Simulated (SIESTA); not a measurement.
The system is AlCl.

```
Al Cl
1.0
     0.00000    2.84863    2.84863
     2.84863    0.00000    2.84863
     2.84863    2.84863    0.00000
Al Cl
1 1
Direct
  0.50000 0.50000 0.50000
  0.00000 0.00000 0.00000
```

The cell was built by a generator and needn't be a form met in nature.

| Quantity | Value |
| --- | --- |
| Program | SIESTA 5.4.2 |
| Task | relaxation of cell and atoms |
| Functional | PBE |
| Potentials or basis | PseudoDojo 0.4 standard (PBE files) |
| Basis | DZ (energy shift 0.002 Ry; radii capped at 9.5 bohr) |
| Grid cutoff | 800 Ry |
| Energy shift | 0.002 Ry |
| k mesh | 6 × 6 × 6 |
| Occupations | fermi-dirac, width 0.05 eV |
| Spin | no spin polarisation |

At the start: pressure 10.9 GPa; volume 23.12 Å³/atom.

Q: Where does the relaxation end?

A: Over 5 steps the energy falls by 207.2 meV/atom and the volume is 30.62 Å³/atom (+32.5 %); space group Fm-3m (No. 225, to 0.05 Å).

Step by step:
| step | energy change (eV) | largest force (eV/Å) | pressure (GPa) | volume (Å³) |
| --- | --- | --- | --- | --- |
| 1 | 0.0000 | 0.0000 | 10.90 | 46.23 |
| 2 | -0.0237 | 0.0000 | 10.43 | 46.59 |
| 3 | -0.3920 | 0.0000 | 1.84 | 57.12 |
| 4 | -0.4137 | 0.0000 | 0.30 | 60.54 |
| 5 | -0.4144 | 0.0000 | 0.03 | 61.24 |

Final structure:
```cif
data_structure
_symmetry_space_group_name_H-M 'P 1'
_symmetry_Int_Tables_number 1
_cell_length_a 4.4245
_cell_length_b 4.4245
_cell_length_c 4.4245
_cell_angle_alpha 60.000
_cell_angle_beta 60.000
_cell_angle_gamma 60.000
_cell_volume 61.24
loop_
_atom_site_label
_atom_site_type_symbol
_atom_site_fract_x
_atom_site_fract_y
_atom_site_fract_z
_atom_site_occupancy
Al1 Al 0.50000 0.50000 0.50000 1
Cl1 Cl 0.00000 0.00000 0.00000 1
```

Caveat: the basis has no polarisation orbitals; the volume moved by over 15 %; the basis of atomic orbitals isn't converged, which shifts pressures, moduli and gaps.

Time and hardware: the PBE cell relaxation behind this (2 atoms in its input) took 70 s (wall time) on one thread of Arm Neoverse V1. Launch command: `siesta AlCl.fdf > AlCl.out 2>&1`. The host was shared, so the time is rough.
